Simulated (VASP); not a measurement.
# TiTe₂: convergence, relaxation of the atoms

TiTe₂, P1 (no. 1), 9 atoms in the cell. PBE, relaxation of the atoms; PAW potentials Te, Ti_sv (PBE set). VASP 6.6.1.

Wanted: energy within 1 meV/atom; two shortest distances of each atom within 0.01 Å.

POSCAR:
```
TiTe2
1.0
    3.7770000000      0.0000000000      0.0000000000
   -1.8885000000      3.2709779500      0.0000000000
    0.0000000000      0.0000000000     19.4940000000
Te Ti
6 3
Direct
    0.3571800000      0.6808660000      0.2462150000
    0.3278240000      0.6826390000      0.5799610000
    0.3384450000      0.6757720000      0.9130030000
    0.6811690000      0.3307320000      0.0888510000
    0.6602390000      0.3266790000      0.4185270000
    0.6868780000      0.3309710000      0.7525350000
   -0.0082600000     -0.0086510000     -0.0006640000
    0.0174560000      0.0242060000      0.3362190000
   -0.0609300000     -0.0432140000      0.6653530000
```

The series start from Force threshold EDIFFG (eV/Å): -0.02; Electronic threshold EDIFF (eV): 1e-6; Relaxation method: conjugate gradient, POTIM 0.5; Mixing and least electronic steps: default. Each series keeps the choices made before it, and each single choice may use up half of a tolerance.

## Force threshold EDIFFG (eV/Å)

| Force threshold EDIFFG (eV/Å) | Energy less reference (meV/atom) | Two shortest distances of each atom, largest deviation (Å) | Time (s) |
|---|---|---|---|
| -0.1 | 0.3 | 0.007 | 47 |
| -0.05 | 0.2 | 0.006 | 52 |
| -0.03 | 0.1 | 0.002 | 65 |
| -0.02 | 0.1 | 0.002 | 65 |
| -0.01 | 0.0 | 0.002 | 113 |
| -0.005 | 0.0 | 0.001 | 166 |
| -0.002 (reference) | 0.0 | 0.000 | 193 |

Chosen: -0.03, the loosest value from which every tighter one stays within half of the tolerance.

The chosen run and the next tighter one took the same steps, so the threshold itself isn't tested here.

## Electronic threshold EDIFF (eV)

| Electronic threshold EDIFF (eV) | Energy less reference (meV/atom) | Two shortest distances of each atom, largest deviation (Å) | Time (s) |
|---|---|---|---|
| 0.001 | 0.0 | 0.001 | 40 |
| 0.0001 | 0.0 | 0.000 | 48 |
| 1e-5 | 0.0 | 0.000 | 57 |
| 1e-6 | 0.0 | 0.000 | 65 |
| 1e-7 (reference) | 0.0 | 0.000 | 82 |

Chosen: 0.001.

## Relaxation method

| Relaxation method | Energy less reference (meV/atom) | Two shortest distances of each atom, largest deviation (Å) | SCF iterations |
|---|---|---|---|
| conjugate gradient, POTIM 0.5 | 0.0 | 0.000 | 65 |
| conjugate gradient, POTIM 0.2 | 0.0 | 0.001 | 71 |
| conjugate gradient, POTIM 1.0 | 0.0 | 0.001 | 65 |
| quasi-Newton, POTIM 0.5 | 0.0 | 0.001 | 53 |
| quasi-Newton, POTIM 0.3, 10 steps kept | 0.0 | 0.001 | 56 |
| quasi-Newton, POTIM 0.5, at least 5 electronic steps | 0.0 | 0.001 | 58 |
| damped dynamics, POTIM 0.2, SMASS 0.4 | 0.0 | 0.002 | 90 |
| damped dynamics, POTIM 0.4, SMASS 0.8 | 0.0 | 0.002 | 61 |
| velocity quench, POTIM 0.1 | 0.0 | 0.002 | 57 |

Chosen: quasi-Newton, POTIM 0.5; it ran faster than the first row here, though the host's load varied.

## Mixing and least electronic steps

| Mixing and least electronic steps | Energy less reference (meV/atom) | Two shortest distances of each atom, largest deviation (Å) | SCF iterations | Time (s) |
|---|---|---|---|---|
| default | 0.0 | 0.000 | 53 | 34 |
| MAXMIX 40 | 0.0 | 0.001 | 40 | 25 |
| NELMIN 4 | 0.0 | 0.000 | 55 | 33 |
| NELMIN 4, MAXMIX 40 | 0.0 | 0.001 | 45 | 29 |
| ALGO Fast | 0.0 | 0.002 | 61 | 40 |

Chosen: MAXMIX 40; it saves 9.4 s of 34.

## All choices together

| Input | Energy less reference (meV/atom) | Two shortest distances of each atom, largest deviation (Å) | Time (s) |
|---|---|---|---|
| program defaults (naive) | 0.2 | 0.006 | 43 |
| chosen settings | 0.1 | 0.003 | 25 |
| reference settings throughout | 0.0 | 0.000 | 237 |

The tolerance is met.

## The input

INCAR:
```
  ALGO = Normal
  EDIFF = 0.001
  EDIFFG = -0.03
  ENCUT = 350
  IBRION = 1
  ISIF = 2
  ISMEAR = 0
  KPAR = 8
  LASPH = T
  LCHARG = F
  LREAL = F
  LWAVE = F
  MAXMIX = 40
  NELM = 100
  NSW = 150
  POTIM = 0.5
  PREC = Normal
  SIGMA = 0.05
```

KPOINTS:
```
k-points
0
Gamma
  5 5 1
```

Commands:
```
cat potpaw_PBE.64/Te/POTCAR potpaw_PBE.64/Ti_sv/POTCAR > POTCAR
mpirun -np 8 vasp_std > vasp.out
```

The naive input happens to agree within the tolerance here, in 43 s.

Limits: the start was distorted on purpose (atoms moved at random), so the space group given is the start's and not the crystal's.

The chosen input took VASP 6.6.1 25 s on 8 cores (Intel Xeon 6975P-C (Granite Rapids)), a shared host.

## An input that fails: ionic step far too long

VASP's message: internal error in: us.F  at line: 1398 internal ERROR SETYLM_AUG: -31 32 1085 5 -32 31 31 If you are not a developer, you should not encounter this problem. Please submit a bug report.

Changes against the starting input:
```
- NELM = 100
- IBRION = 2
- NSW = 150
- POTIM = 0.5
+ NELM = 60
+ IBRION = 3
+ NSW = 30
+ POTIM = 5.0
+ SMASS = 0.4
```
